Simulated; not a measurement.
**Run, MnSnBr6**

The input, for the program (plane waves, PAW):

```yaml
crystal:
  lattice:
    - [3.552818, 6.153651, 0.0]
    - [-3.552818, 6.153651, 0.0]
    - [0.0, -4.102434, 6.188864]
  atoms:
    - { symbol: Sn, position: [0.0, 0.0, 0.0] }
    - { symbol: Mn, position: [0.5, 0.5, 0.5] }
    - { symbol: Br, position: [0.421, 0.809, 0.249] }
    - { symbol: Br, position: [0.019, 0.421, 0.249] }
    - { symbol: Br, position: [0.809, 0.019, 0.249] }
    - { symbol: Br, position: [0.579, 0.191, 0.751] }
    - { symbol: Br, position: [0.981, 0.579, 0.751] }
    - { symbol: Br, position: [0.191, 0.981, 0.751] }
  symmetry: { tolerance: 0.0003 }
kpoints:
  mp_grid: { grid: [6, 6, 6], shift: [0, 0, 0] }
  band_path:
    path:
      - [0.0, 0.0, 0.0]
      - [0.0, 0.0, -0.5]
      - [0.26009966, -0.26009966, -0.5]
      - [0.47980067, -0.26009966, -0.23990034]
      - [0.0, -0.5, 0.0]
      - [0.0, 0.0, 0.0]
      - [0.36995017, -0.36995017, 0.0]
      - [0.36995017, -0.26009966, -0.36995017]
      - [0.5, 0.0, -0.5]
      - [0.0, 0.0, 0.0]
    npoints: 7
magnetization:
  spin_polarized: false
scf:
  occupations: { method: fermi_dirac, width: 0.1354 }
  lower_state_search: "off"
  max_iter: 200
hamiltonian:
  pseudopotentials: { kind: paw }
  xc: pbe
basis:
  ecutwfc: 420
  fft_grid_basis: typed
output:
  forces: true
  stress: true
  eigenvalues: true
  bader: true
  populations: true
  elf: true
  write_potential: true
  volumetric_format: npy
  dos:
    e_range: [-12, 8]
    de: 0.05
    projected: { site_lists: { Br: [Br], Mn: [Mn], Sn: [Sn] } }
checkpoint:
  read: saved_state
```

Launched with:

```sh
dft run input.yaml --threads 1 --pin off --max-ram 2560MiB --backend cpu --events-out ev --progress --plain --runs-dir out
```

The saved state is an earlier solution for the same cell, perhaps on another mesh. 

Parts of the output:

```
Free energy (F): -26621.5760 eV
Harris-Foulkes:  -26621.5760 eV  (|F-HF|=3.49e-8)
Internal energy: -26620.8075 eV  (E = F + TS)
E sigma→0 (E₀):  -26621.1917 eV
Entropy (-TS):   -0.7685 eV (-96.059 meV/atom)
Fermi energy:    2.7074 eV
--- Per-component energies (eV) ---
  E_band       = -721.2212
  E_kinetic    = 1276.1541
  E_local      = -5968.0390  (includes V_loc(G=0)·N_el)
  E_nonlocal   = 643.5289
  E_hartree    = 2457.3280
  E_xc         = -2067.1133
  E_vxc        = -842.0909  (∫ρ·V_xc dr)
  E_paw        = -18929.5934  (= ΣΔE_a)
  E_vpaw       = -745.4175  (= ΣTr[D̂ρ^β])
  E_aug_tail   =  0.0000  (compensation charges beyond the density's cutoff)
  E_ewald      = -4033.0728
  E_smearing   = -0.7685  (= −TS)
--- Stress (GPa, compression-positive) ---
       -3.8898       0.0000       0.0000
        0.0000      -3.8898       0.0000
        0.0000       0.0000      -1.4144
  P = ⅓ Tr σ = -3.0646 GPa (-30.646 kbar)
```

Origin: a known structure type with other elements, at an estimated volume, so it need not be a known compound. Caveats: no spin polarisation, so a magnetic state may lie lower.

It took 2 min on 1 thread of Arm Neoverse V1, on a shared host, peak memory 0.82 GiB, starting from a saved density.
